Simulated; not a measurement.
# Kick test of a cell of InGaN₂

It was reached by relaxing an invented guess, and it needn't be the stable form of this composition.

The calculation used DFT PBE, scalar-relativistic, plane waves, PAW. Cutoff 420 eV; k points 12×12×12 on the computed 4-atom cell (Γ-centred); Gaussian smearing, width 0.01 eV; no spin polarisation.

The cell below (4 atoms, space group R3m (No. 160)) is relaxed within its symmetry.

```yaml
crystal:
  lattice:
    - [1.69601, 0.97919, 5.57656]
    - [-1.69601, 0.97919, 5.57656]
    - [0.00000, -1.95838, 5.57656]
  atoms:
    - { symbol: In, position: [0.00044, 0.00044, 0.00044] }
    - { symbol: Ga, position: [0.50098, 0.50098, 0.50098] }
    - { symbol: N, position: [0.61711, 0.61711, 0.61711] }
    - { symbol: N, position: [0.13148, 0.13148, 0.13148] }
```

For the test a repeat of it with 8 atoms (edges 3.39, 5.88, 5.91 Å) was strained at random (σ = 1.5 % a component), the atoms were moved at random (σ = 0.10 Å), and all was relaxed again on a coarse 6×4×6 mesh (in the run’s order of axes) with 0.20 eV smearing, with no symmetry imposed.

Problem. Does it come back?

Solution. It returns, within 1 meV/atom of the unmoved cell on that mesh and with the same symmetry when read at 0.1 Å. No instability shows in this cell; modes of other wave vectors, which need another repeat, aren't tested. Another cell of InGaN2 relaxed alike, in P-4m2, lies 26 meV/atom lower, so this cell isn't the stable form at this level.

Wall-clock times, where recorded: PBE single point (8 atoms), 19 s; PBE cell relaxation (3 runs, 4 to 8 atoms), 79 s to 5.4 min each. They ran on one thread of Arm Neoverse V1. Launch command: `dft run input.yaml --threads 1 --pin off --max-ram 2560MiB --backend cpu --events-out ev --progress --plain --runs-dir out`. This isn't a like-for-like benchmark. The hosts were shared with other jobs. The program was a development build.
